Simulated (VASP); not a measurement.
Here is a VASP 6.6.1 calculation.

File INCAR:

```
PREC     = Accurate       # precision mode
ENCUT    = 520            # plane-wave cutoff, eV
EDIFF    = 1E-7           # SCF threshold, eV
ISMEAR   = 0              # smearing method
SIGMA    = 0.03           # smearing width, eV
LREAL    = False          # projectors in reciprocal space
LASPH    = True           # aspherical terms in the spheres
NELM     = 120            # most SCF steps
ALGO     = Normal         # electronic algorithm
ISIF     = 3              # what is computed and relaxed
LWAVE    = False          # write WAVECAR
LCHARG   = False          # write CHGCAR
GGA      = PE             # functional
IBRION   = 2              # ionic algorithm
NSW      = 60             # ionic steps
EDIFFG   = -0.005         # ionic threshold
POTIM    = 0.3            # step
KPAR     = 4
```

The input KPOINTS:

```
regular mesh
0
Gamma
  10 10 2
```

The input POSCAR:

```
Al2GaN3                                 
1.0
    3.1572031821     -0.0000000000      0.0000000000
   -1.5786015961      2.7342181654     -0.0000000000
    0.0000000000      0.0000000000     15.3054311272
  Al              Ga              N             
     4     2     6
Direct
     0.6666666699999979    0.3333333300000021    0.1684091910847079
     0.6666666699999979    0.3333333300000021    0.8317464675985863
     0.3333333300000021    0.6666666699999979    0.6684091910847079
     0.3333333300000021    0.6666666699999979    0.3317464675985863
     0.3333333300000021    0.6666666699999979    0.0006710384157119
     0.6666666699999979    0.3333333300000021    0.5006710384157118
     0.3333333300000021    0.6666666699999979    0.1304555106019155
     0.3333333300000021    0.6666666699999979    0.7932283976455334
     0.6666666699999979    0.3333333300000021    0.9565040446535497
     0.6666666699999979    0.3333333300000021    0.6304555106019153
     0.6666666699999979    0.3333333300000021    0.2932283976455333
     0.3333333300000021    0.6666666699999979    0.4565040446535497
```

Potentials or basis: VASP PAW PBE potentials, release 64 (Al, Ga_d, N).

The run is started by

```bash
$ cat potpaw_PBE.64/Al/POTCAR potpaw_PBE.64/Ga_d/POTCAR potpaw_PBE.64/N/POTCAR > POTCAR
$ mpirun -np 4 vasp_std > vasp.out
```

Q: What does it give for the band gap on the k mesh?

A: 3.04 eV, direct.

Forces in eV/Å, atoms in the order of the input:
```
Al   0.000  0.000  0.003
Al   0.000  0.000 -0.001
Al   0.000  0.000  0.003
Al   0.000  0.000 -0.001
Ga   0.000  0.000 -0.003
Ga   0.000  0.000 -0.003
N    0.000  0.000  0.002
N    0.000  0.000  0.002
N    0.000  0.000 -0.002
N    0.000  0.000  0.002
N    0.000  0.000  0.002
N    0.000  0.000 -0.002
```

Caveat: the relaxation stopped at its first step, so nothing moved.

Timing: the PBE cell relaxation behind this (12 atoms in its input) took 28 s on 4 MPI ranks of AMD EPYC 9R45 (Zen 5). The host was shared with other jobs, which can slow a run.
